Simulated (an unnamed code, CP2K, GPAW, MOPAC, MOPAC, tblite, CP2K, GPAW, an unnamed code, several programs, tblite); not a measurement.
# What cheap methods get right for MgTe

MgTe is computed with 11 methods, up to r2SCAN.

Program: MOPAC, tblite, CP2K, GPAW, the unnamed code (versions at each run). Level of theory: no spin polarisation, static lattice; gaps from single points on the cell relaxed beforehand with r²SCAN. These are calculated values, not measurements.

4 further runs of the same task are left out: 4 set aside as unsound or not needed.

**1. The system as given**

Symmetry: P6_3/mmc, No. 194, hexagonal system. Conventional cell: a = 4.210 Å, b = 4.210 Å, c = 6.861 Å, α = 90.00°, β = 90.00°, γ = 120.00°. Mg (site symmetry -3m) is surrounded by 6 Te at 2.98 Å. Te (site symmetry -6m2) has 6 Mg at 2.98 Å as nearest neighbours.

Coordinates:

```xyz
4
Lattice="4.2102 0.0000 0.0000 -2.1051 3.6462 0.0000 0.0000 0.0000 6.8611" Properties=species:S:1:pos:R:3 pbc="T T T"
Mg    0.0000    0.0000    0.0000
Mg    0.0000    0.0000    3.4305
Te    0.0000    2.4308    1.7153
Te    2.1051    1.2154    5.1458
```

The structure type (NiAs) is imposed and need not be the compound's stable one.

**2. PM6 (semi-empirical, MOPAC 23.2.5)**

The gap of PM6 and PM7 is a difference of Hartree-Fock-like orbital energies, with no screening; it often comes out too large, and it hangs on the parameters.

The input, run.mop:

```
PM6 1SCF GRADIENTS AUX(PRECISION=6) THREADS=1
crystal as a cluster of 3x3x2 conventional cells

Mg 0.000000 1 0.000000 1 0.000000 1
Mg 0.000000 1 0.000000 1 3.430539 1
Te -0.000000 1 2.430775 1 1.715270 1
Te 2.105113 1 1.215387 1 5.145809 1
Mg 0.000000 1 0.000000 1 6.861079 1
Mg 0.000000 1 0.000000 1 10.291618 1
Te -0.000000 1 2.430775 1 8.576348 1
Te 2.105113 1 1.215387 1 12.006888 1
Mg -2.105113 1 3.646162 1 0.000000 1
Mg -2.105113 1 3.646162 1 3.430539 1
Te -2.105113 1 6.076937 1 1.715270 1
Te -0.000000 1 4.861550 1 5.145809 1
Mg -2.105113 1 3.646162 1 6.861079 1
Mg -2.105113 1 3.646162 1 10.291618 1
Te -2.105113 1 6.076937 1 8.576348 1
Te -0.000000 1 4.861550 1 12.006888 1
Mg -4.210226 1 7.292325 1 0.000000 1
Mg -4.210226 1 7.292325 1 3.430539 1
Te -4.210226 1 9.723100 1 1.715270 1
Te -2.105113 1 8.507712 1 5.145809 1
Mg -4.210226 1 7.292325 1 6.861079 1
Mg -4.210226 1 7.292325 1 10.291618 1
Te -4.210226 1 9.723100 1 8.576348 1
Te -2.105113 1 8.507712 1 12.006888 1
Mg 4.210226 1 0.000000 1 0.000000 1
Mg 4.210226 1 0.000000 1 3.430539 1
Te 4.210226 1 2.430775 1 1.715270 1
Te 6.315338 1 1.215387 1 5.145809 1
Mg 4.210226 1 0.000000 1 6.861079 1
Mg 4.210226 1 0.000000 1 10.291618 1
Te 4.210226 1 2.430775 1 8.576348 1
Te 6.315338 1 1.215387 1 12.006888 1
Mg 2.105113 1 3.646162 1 0.000000 1
Mg 2.105113 1 3.646162 1 3.430539 1
Te 2.105113 1 6.076937 1 1.715270 1
Te 4.210226 1 4.861550 1 5.145809 1
Mg 2.105113 1 3.646162 1 6.861079 1
Mg 2.105113 1 3.646162 1 10.291618 1
Te 2.105113 1 6.076937 1 8.576348 1
Te 4.210226 1 4.861550 1 12.006888 1
Mg -0.000000 1 7.292325 1 0.000000 1
Mg -0.000000 1 7.292325 1 3.430539 1
Te -0.000000 1 9.723100 1 1.715270 1
Te 2.105113 1 8.507712 1 5.145809 1
Mg -0.000000 1 7.292325 1 6.861079 1
Mg -0.000000 1 7.292325 1 10.291618 1
Te -0.000000 1 9.723100 1 8.576348 1
Te 2.105113 1 8.507712 1 12.006888 1
Mg 8.420451 1 0.000000 1 0.000000 1
Mg 8.420451 1 0.000000 1 3.430539 1
Te 8.420451 1 2.430775 1 1.715270 1
Te 10.525564 1 1.215387 1 5.145809 1
Mg 8.420451 1 0.000000 1 6.861079 1
Mg 8.420451 1 0.000000 1 10.291618 1
Te 8.420451 1 2.430775 1 8.576348 1
Te 10.525564 1 1.215387 1 12.006888 1
Mg 6.315338 1 3.646162 1 0.000000 1
Mg 6.315338 1 3.646162 1 3.430539 1
Te 6.315338 1 6.076937 1 1.715270 1
Te 8.420451 1 4.861550 1 5.145809 1
Mg 6.315338 1 3.646162 1 6.861079 1
Mg 6.315338 1 3.646162 1 10.291618 1
Te 6.315338 1 6.076937 1 8.576348 1
Te 8.420451 1 4.861550 1 12.006888 1
Mg 4.210226 1 7.292325 1 0.000000 1
Mg 4.210226 1 7.292325 1 3.430539 1
Te 4.210226 1 9.723100 1 1.715270 1
Te 6.315338 1 8.507712 1 5.145809 1
Mg 4.210226 1 7.292325 1 6.861079 1
Mg 4.210226 1 7.292325 1 10.291618 1
Te 4.210226 1 9.723100 1 8.576348 1
Te 6.315338 1 8.507712 1 12.006888 1
Tv 12.630677 1 0.000000 1 0.000000 1
Tv -6.315338 1 10.938487 1 0.000000 1
Tv 0.000000 1 0.000000 1 13.722157 1
```

The run is started by

```console
$ mopac run.mop
```

The program printed, cut to the lines that bear on the results:

```text
[...]
           Empirical Formula: Mg36 Te36  =    72 atoms
[...]
     SCF FIELD WAS ACHIEVED
[...]
                                                       MOPAC v23.2.5 Linux
          FINAL HEAT OF FORMATION =      -6653.57705 KCAL/MOL =  -27838.56639 KJ/MOL
          H.o.F. per unit cell    =       -184.82158 KCAL, for 36 unit cells, unit cell = Mg1 Te1
          GRADIENT NORM           =       1512.78897          =       178.28390 PER ATOM
          IONIZATION POTENTIAL    =          6.124912 EV
          HOMO LUMO ENERGIES (EV) =         -6.125 -2.184
          NO. OF FILLED LEVELS    =        144
          MOLECULAR WEIGHT        =       5468.5800         POINT GROUP:  C1
          VOLUME OF UNIT CELL     =       1895.860 CUBIC ANGSTROMS
          DENSITY                 =          4.790 GRAMS/CC
                              A   =         12.631 ANGSTROMS
                              B   =         12.631 ANGSTROMS
                              C   =         13.722 ANGSTROMS
[...]
                             CARTESIAN COORDINATES
   1   Mg        0.000000000     0.000000000     0.000000000
   2   Mg        0.000000000     0.000000000     3.430539000
   3   Te       -0.000000000     2.430775000     1.715270000
   4   Te        2.105113000     1.215387000     5.145809000
   5   Mg        0.000000000     0.000000000     6.861079000
   6   Mg        0.000000000     0.000000000    10.291618000
   7   Te       -0.000000000     2.430775000     8.576348000
   8   Te        2.105113000     1.215387000    12.006888000
   9   Mg       -2.105113000     3.646162000     0.000000000
  10   Mg       -2.105113000     3.646162000     3.430539000
  11   Te       -2.105113000     6.076937000     1.715270000
  12   Te       -0.000000000     4.861550000     5.145809000
  13   Mg       -2.105113000     3.646162000     6.861079000
[...]
              NET ATOMIC CHARGES AND DIPOLE CONTRIBUTIONS
  ATOM NO.   TYPE          CHARGE      No. of ELECS.   s-Pop       p-Pop
    1         Mg           0.978771        1.0212     0.69156     0.32967
    2         Mg           0.978769        1.0212     0.69156     0.32967
    3         Te          -0.978808        6.9788     1.87772     5.10109
    4         Te          -0.978936        6.9789     1.87771     5.10123
    5         Mg           0.978789        1.0212     0.69154     0.32967
    6         Mg           0.978791        1.0212     0.69154     0.32966
    7         Te          -0.978822        6.9788     1.87771     5.10111
    8         Te          -0.978866        6.9789     1.87771     5.10116
    9         Mg           0.978864        1.0211     0.69147     0.32966
   10         Mg           0.978861        1.0211     0.69147     0.32967
   11         Te          -0.979191        6.9792     1.87770     5.10149
   12         Te          -0.979247        6.9792     1.87770     5.10155
[...]
 * JOB ENDED NORMALLY *
[...]
```

Gap 3.94 eV. The 72 atoms of the cluster fold only a few k-points onto the zone centre, so gap and energy may not be converged in the cluster's size. The state is unphysical (a heat of formation of -92 kcal/mol an atom), so these numbers say nothing of the crystal.

**3. PM7 (semi-empirical, MOPAC 23.2.5)**

The input, run.mop:

```
PM7 1SCF GRADIENTS AUX(PRECISION=6) THREADS=1
crystal as a cluster of 3x3x2 conventional cells

Mg 0.000000 1 0.000000 1 0.000000 1
Mg 0.000000 1 0.000000 1 3.430539 1
Te -0.000000 1 2.430775 1 1.715270 1
Te 2.105113 1 1.215387 1 5.145809 1
Mg 0.000000 1 0.000000 1 6.861079 1
Mg 0.000000 1 0.000000 1 10.291618 1
Te -0.000000 1 2.430775 1 8.576348 1
Te 2.105113 1 1.215387 1 12.006888 1
Mg -2.105113 1 3.646162 1 0.000000 1
Mg -2.105113 1 3.646162 1 3.430539 1
Te -2.105113 1 6.076937 1 1.715270 1
Te -0.000000 1 4.861550 1 5.145809 1
Mg -2.105113 1 3.646162 1 6.861079 1
Mg -2.105113 1 3.646162 1 10.291618 1
Te -2.105113 1 6.076937 1 8.576348 1
Te -0.000000 1 4.861550 1 12.006888 1
Mg -4.210226 1 7.292325 1 0.000000 1
Mg -4.210226 1 7.292325 1 3.430539 1
Te -4.210226 1 9.723100 1 1.715270 1
Te -2.105113 1 8.507712 1 5.145809 1
Mg -4.210226 1 7.292325 1 6.861079 1
Mg -4.210226 1 7.292325 1 10.291618 1
Te -4.210226 1 9.723100 1 8.576348 1
Te -2.105113 1 8.507712 1 12.006888 1
Mg 4.210226 1 0.000000 1 0.000000 1
Mg 4.210226 1 0.000000 1 3.430539 1
Te 4.210226 1 2.430775 1 1.715270 1
Te 6.315338 1 1.215387 1 5.145809 1
Mg 4.210226 1 0.000000 1 6.861079 1
Mg 4.210226 1 0.000000 1 10.291618 1
Te 4.210226 1 2.430775 1 8.576348 1
Te 6.315338 1 1.215387 1 12.006888 1
Mg 2.105113 1 3.646162 1 0.000000 1
Mg 2.105113 1 3.646162 1 3.430539 1
Te 2.105113 1 6.076937 1 1.715270 1
Te 4.210226 1 4.861550 1 5.145809 1
Mg 2.105113 1 3.646162 1 6.861079 1
Mg 2.105113 1 3.646162 1 10.291618 1
Te 2.105113 1 6.076937 1 8.576348 1
Te 4.210226 1 4.861550 1 12.006888 1
Mg -0.000000 1 7.292325 1 0.000000 1
Mg -0.000000 1 7.292325 1 3.430539 1
Te -0.000000 1 9.723100 1 1.715270 1
Te 2.105113 1 8.507712 1 5.145809 1
Mg -0.000000 1 7.292325 1 6.861079 1
Mg -0.000000 1 7.292325 1 10.291618 1
Te -0.000000 1 9.723100 1 8.576348 1
Te 2.105113 1 8.507712 1 12.006888 1
Mg 8.420451 1 0.000000 1 0.000000 1
Mg 8.420451 1 0.000000 1 3.430539 1
Te 8.420451 1 2.430775 1 1.715270 1
Te 10.525564 1 1.215387 1 5.145809 1
Mg 8.420451 1 0.000000 1 6.861079 1
Mg 8.420451 1 0.000000 1 10.291618 1
Te 8.420451 1 2.430775 1 8.576348 1
Te 10.525564 1 1.215387 1 12.006888 1
Mg 6.315338 1 3.646162 1 0.000000 1
Mg 6.315338 1 3.646162 1 3.430539 1
Te 6.315338 1 6.076937 1 1.715270 1
Te 8.420451 1 4.861550 1 5.145809 1
Mg 6.315338 1 3.646162 1 6.861079 1
Mg 6.315338 1 3.646162 1 10.291618 1
Te 6.315338 1 6.076937 1 8.576348 1
Te 8.420451 1 4.861550 1 12.006888 1
Mg 4.210226 1 7.292325 1 0.000000 1
Mg 4.210226 1 7.292325 1 3.430539 1
Te 4.210226 1 9.723100 1 1.715270 1
Te 6.315338 1 8.507712 1 5.145809 1
Mg 4.210226 1 7.292325 1 6.861079 1
Mg 4.210226 1 7.292325 1 10.291618 1
Te 4.210226 1 9.723100 1 8.576348 1
Te 6.315338 1 8.507712 1 12.006888 1
Tv 12.630677 1 0.000000 1 0.000000 1
Tv -6.315338 1 10.938487 1 0.000000 1
Tv 0.000000 1 0.000000 1 13.722157 1
```

The run is started by

```console
$ mopac run.mop
```

The program printed, cut to the lines that bear on the results:

```text
[...]
           Empirical Formula: Mg36 Te36  =    72 atoms
[...]
     SCF FIELD WAS ACHIEVED
[...]
                                                       MOPAC v23.2.5 Linux
          FINAL HEAT OF FORMATION =      -5895.87612 KCAL/MOL =  -24668.34570 KJ/MOL
          H.o.F. per unit cell    =       -163.77434 KCAL, for 36 unit cells, unit cell = Mg1 Te1
          GRADIENT NORM           =       1683.04057          =       198.34824 PER ATOM
          IONIZATION POTENTIAL    =          6.032620 EV
          HOMO LUMO ENERGIES (EV) =         -6.033  3.646
          NO. OF FILLED LEVELS    =        144
          MOLECULAR WEIGHT        =       5468.5800         POINT GROUP:  C1
          VOLUME OF UNIT CELL     =       1895.860 CUBIC ANGSTROMS
          DENSITY                 =          4.790 GRAMS/CC
                              A   =         12.631 ANGSTROMS
                              B   =         12.631 ANGSTROMS
                              C   =         13.722 ANGSTROMS
[...]
              NET ATOMIC CHARGES AND DIPOLE CONTRIBUTIONS
  ATOM NO.   TYPE          CHARGE      No. of ELECS.   s-Pop       p-Pop
    1         Mg           1.163945        0.8361     0.52628     0.30977
    2         Mg           1.163945        0.8361     0.52628     0.30977
    3         Te          -1.163944        7.1639     1.82953     5.33441
    4         Te          -1.163945        7.1639     1.82953     5.33441
    5         Mg           1.163945        0.8361     0.52628     0.30977
    6         Mg           1.163945        0.8361     0.52628     0.30977
    7         Te          -1.163944        7.1639     1.82953     5.33441
    8         Te          -1.163945        7.1639     1.82953     5.33441
    9         Mg           1.163944        0.8361     0.52628     0.30977
   10         Mg           1.163944        0.8361     0.52628     0.30977
   11         Te          -1.163944        7.1639     1.82953     5.33441
   12         Te          -1.163944        7.1639     1.82953     5.33441
[...]
 * JOB ENDED NORMALLY *
[...]
```

Gap 9.68 eV. The 72 atoms of the cluster fold only a few k-points onto the zone centre, so gap and energy may not be converged in the cluster's size. The state is unphysical (a heat of formation of -82 kcal/mol an atom), so these numbers say nothing of the crystal.

**4. PBE/DZVP (small basis, CP2K 2026.2)**

A small atomic basis brings errors of its own in gap and pressure, and the grid adds noise to the pressure.

The input, run.inp:

```
&GLOBAL
 PROJECT run
 RUN_TYPE ENERGY_FORCE
 PRINT_LEVEL LOW
&END GLOBAL
&FORCE_EVAL
 METHOD QS
 STRESS_TENSOR ANALYTICAL
 &DFT
  BASIS_SET_FILE_NAME BASIS_MOLOPT
  POTENTIAL_FILE_NAME GTH_POTENTIALS
  &QS
   EXTRAPOLATION USE_GUESS
  &END QS
  &MGRID
   CUTOFF 700
   REL_CUTOFF 50
  &END MGRID
  &XC
   &XC_FUNCTIONAL PBE
   &END XC_FUNCTIONAL
  &END XC
  &KPOINTS
   SCHEME MONKHORST-PACK 5 5 5
   SYMMETRY F
   FULL_GRID F
  &END KPOINTS
  &SCF
   ADDED_MOS 10
   EPS_SCF 1e-6
   MAX_SCF 80
   &DIAGONALIZATION
   &END DIAGONALIZATION
   &MIXING
    METHOD BROYDEN_MIXING
    ALPHA 0.3
   &END MIXING
   &SMEAR
    METHOD FERMI_DIRAC
    ELECTRONIC_TEMPERATURE [K] 232
   &END SMEAR
   &PRINT
    &ITERATION_INFO
    &END ITERATION_INFO
   &END PRINT
  &END SCF
  &PRINT
   &BAND_STRUCTURE
    FILE_NAME bands.bs
    ADDED_MOS 6
    &KPOINT_SET
     UNITS B_VECTOR
     SPECIAL_POINT 0.00000000 0.00000000 0.00000000
     NPOINTS 0
    &END KPOINT_SET
    &KPOINT_SET
     UNITS B_VECTOR
     SPECIAL_POINT 0.50000000 0.00000000 0.00000000
     NPOINTS 0
    &END KPOINT_SET
    &KPOINT_SET
     UNITS B_VECTOR
     SPECIAL_POINT 0.33333333 0.33333333 0.00000000
     NPOINTS 0
    &END KPOINT_SET
    &KPOINT_SET
     UNITS B_VECTOR
     SPECIAL_POINT 0.00000000 0.00000000 0.50000000
     NPOINTS 0
    &END KPOINT_SET
    &KPOINT_SET
     UNITS B_VECTOR
     SPECIAL_POINT 0.50000000 0.00000000 0.50000000
     NPOINTS 0
    &END KPOINT_SET
    &KPOINT_SET
     UNITS B_VECTOR
     SPECIAL_POINT 0.33333333 0.33333333 0.50000000
     NPOINTS 0
    &END KPOINT_SET
    &KPOINT_SET
     UNITS B_VECTOR
     SPECIAL_POINT 0.25000000 0.00000000 0.00000000
     NPOINTS 0
    &END KPOINT_SET
    &KPOINT_SET
     UNITS B_VECTOR
     SPECIAL_POINT 0.00000000 0.25000000 0.00000000
     NPOINTS 0
    &END KPOINT_SET
    &KPOINT_SET
     UNITS B_VECTOR
     SPECIAL_POINT 0.00000000 0.00000000 0.25000000
     NPOINTS 0
    &END KPOINT_SET
    &KPOINT_SET
     UNITS B_VECTOR
     SPECIAL_POINT 0.25000000 0.25000000 0.00000000
     NPOINTS 0
    &END KPOINT_SET
    &KPOINT_SET
     UNITS B_VECTOR
     SPECIAL_POINT 0.25000000 0.00000000 0.25000000
     NPOINTS 0
    &END KPOINT_SET
    &KPOINT_SET
     UNITS B_VECTOR
     SPECIAL_POINT 0.00000000 0.25000000 0.25000000
     NPOINTS 0
    &END KPOINT_SET
    &KPOINT_SET
     UNITS B_VECTOR
     SPECIAL_POINT 0.25000000 0.25000000 0.25000000
     NPOINTS 0
    &END KPOINT_SET
   &END BAND_STRUCTURE
  &END PRINT
 &END DFT
 &SUBSYS
  &CELL
   A 4.21022563 0.00000000 0.00000000
   B -2.10511282 3.64616235 0.00000000
   C 0.00000000 0.00000000 6.86107862
  &END CELL
  &COORD
   SCALED
   Mg -0.00000000 -0.00000000 -0.00000000
   Mg -0.00000000 -0.00000000 0.50000000
   Te 0.33333333 0.66666667 0.25000000
   Te 0.66666667 0.33333333 0.75000000
  &END COORD
  &KIND Mg
   BASIS_SET DZVP-MOLOPT-SR-GTH
   POTENTIAL GTH-PBE
  &END KIND
  &KIND Te
   BASIS_SET DZVP-MOLOPT-SR-GTH
   POTENTIAL GTH-PBE
  &END KIND
 &END SUBSYS
 &PRINT
  &STRESS_TENSOR
  &END STRESS_TENSOR
  &FORCES
  &END FORCES
 &END PRINT
&END FORCE_EVAL
```

The run is started by

```console
$ cp2k.psmp -i run.inp
```

The program printed, cut to the lines that bear on the results:

```text
[...]
 CP2K| version string:                                       CP2K version 2026.2
[...]
                             - Atoms:                                          4
[...]
                             - Spherical basis functions:                     44
[...]
 Number of electrons:                                                         32
[...]
     1 NoMix/Diag. 0.30E+00     1.73999715      -143.3383479628 -1.43E+02
[...]
    10 Broy./Diag. 0.30E+00     0.00000045      -143.0010819018 -1.68E-05
  *** SCF run converged in    10 steps ***
[...]
  Overlap energy of the core charge distribution:               0.00000000000000
  Self energy of the core charge distribution:               -328.01658434221747
  Core Hamiltonian energy:                                     93.70520695139354
  Hartree energy:                                             112.22930362944430
  Exchange-correlation energy:                                -20.91900814039910
  Electronic entropic energy:                                  -0.00000000000000
  Fermi energy:                                                 0.19880592318040
  Total energy:                                              -143.00108190177872
  Total energy (extrapolated to T->0):                       -143.00108190177872
[...]
 ENERGY| Total FORCE_EVAL ( QS ) energy [hartree]           -143.001085838843949
 FORCES| Atomic forces [hartree/bohr]
 FORCES|   Atom     x               y               z               |f|
 FORCES|      1  9.90603334E-11  6.29924640E-10  4.02250008E-09   4.07272941E-09
 FORCES|      2 -2.54998596E-11 -1.86911706E-09 -5.03327010E-09   5.36917655E-09
 FORCES|      3 -2.06451847E-05  1.19789465E-05  1.17388305E-08   2.38687860E-05
 FORCES|      4  2.06451785E-05 -1.19780209E-05 -1.05718219E-08   2.38683157E-05
 FORCES| Sum     6.73972002E-11 -3.13670021E-10  1.56238582E-10
 FORCES| Total atomic force                                       3.56849771E-10
[...]
```

Gap 0.70 eV; pressure 2.4 GPa.

Further single points at scaled volumes (the reference cell, shape and fractional coordinates held; logs not shown):

```tsv
volume (Å³/atom)	energy (meV/atom, from the lowest)
23.17	134.5
24.75	49.2
26.33	9.4
27.91	0.0
29.49	14.4
```

A third-order Birch-Murnaghan fit gives V₀ = 27.64 Å³ an atom and B₀ = 42 GPa, with shape and fractional coordinates held.

**5. PBE/single-zeta (small basis, GPAW 26.7.0)**

The input, run.py:

```python
import json
from ase import Atoms
from gpaw import GPAW, PW, FermiDirac

atoms = Atoms(['Mg', 'Mg', 'Te', 'Te'],
              cell=[[4.210226, 0.0, 0.0], [-2.105113, 3.646162, -0.0], [0.0, 0.0, 6.861079]],
              scaled_positions=[[-0.0, -0.0, -0.0], [-0.0, -0.0, 0.5], [0.333333, 0.666667, 0.25], [0.666667, 0.333333, 0.75]],
              pbc=True)
calc = GPAW(mode='lcao', basis='sz(dzp)', h=0.2, xc='PBE', kpts={'size': (6, 6, 4), 'gamma': True},
            occupations=FermiDirac(0.02), maxiter=100, legacy_gpaw=True, txt='gpaw.txt')
atoms.calc = calc
res = {'energy': atoms.get_potential_energy(force_consistent=True)}
res['electrons'] = calc.get_number_of_electrons()
res['k'] = calc.get_ibz_k_points().tolist()
res['levels'] = [calc.get_eigenvalues(kpt=i).tolist() for i in range(len(res['k']))]
points = [[0.0, 0.0, 0.0], [0.5, 0.0, 0.0], [0.333333, 0.333333, 0.0], [0.0, 0.0, 0.5], [0.5, 0.0, 0.5], [0.333333, 0.333333, 0.5]]
bands = calc.fixed_density(kpts=points, symmetry='off', txt='bands.txt')
res['points'] = [bands.get_eigenvalues(kpt=i).tolist() for i in range(len(points))]
json.dump(res, open('results.json', 'w'))
print('free energy (eV):', round(res['energy'], 5))
```

The run is started by

```console
$ python run.py
```

The program printed, cut to the lines that bear on the results:

```text
[...]
    cutoffs:
[...]
  Total Charge: 0.000000
[...]
Number of atoms: 4
[...]
Number of bands in calculation: 24
Number of valence electrons: 32
[...]
iter:   1   -11.142164        c
[...]
iter:   7   -10.948968c       c -4.19c
Converged after 7 iterations.
Dipole moment: (-0.491204, -0.850789, -1.009930) |e|*Ang
Energy contributions relative to reference atoms: (reference = -380480.656645)
Kinetic:        +31.210235
Potential:      -26.390619
External:        +0.000000
XC:             -15.864713
Entropy (-ST):   -0.000000
Local:           +0.096129
SIC:             +0.000000
--------------------------
Free energy:    -10.948968
Extrapolated:   -10.948968
[...]
 Kpt  Band  Eigenvalues  Occupancy
  0    14      4.82401    2.00000
  0    15      4.97897    2.00000
  0    16      6.80034    0.00000
  0    17      8.36728    0.00000
  1    14      4.80160    2.00000
  1    15      4.80164    2.00000
  1    16      7.77838    0.00000
  1    17      8.51625    0.00000
Fermi level: 5.42714
Gap: 0.861 eV
Transition (v -> c):
  (s=0, k=0, n=15, [0.00, 0.00, 0.00]) -> (s=0, k=55, n=16, [0.33, 0.33, 0.00])
Direct/indirect transitions are different
Direct gap: 1.821 eV
Transition at: (s=0, k=0, n=15, [0.00, 0.00, 0.00])
free energy (eV): -10.94897
```

Wall time 59 s (1 thread of Arm Neoverse V2, shared host); peak memory 0.21 GiB.

Gap 0.86 eV.

[end of part 1 of 2]
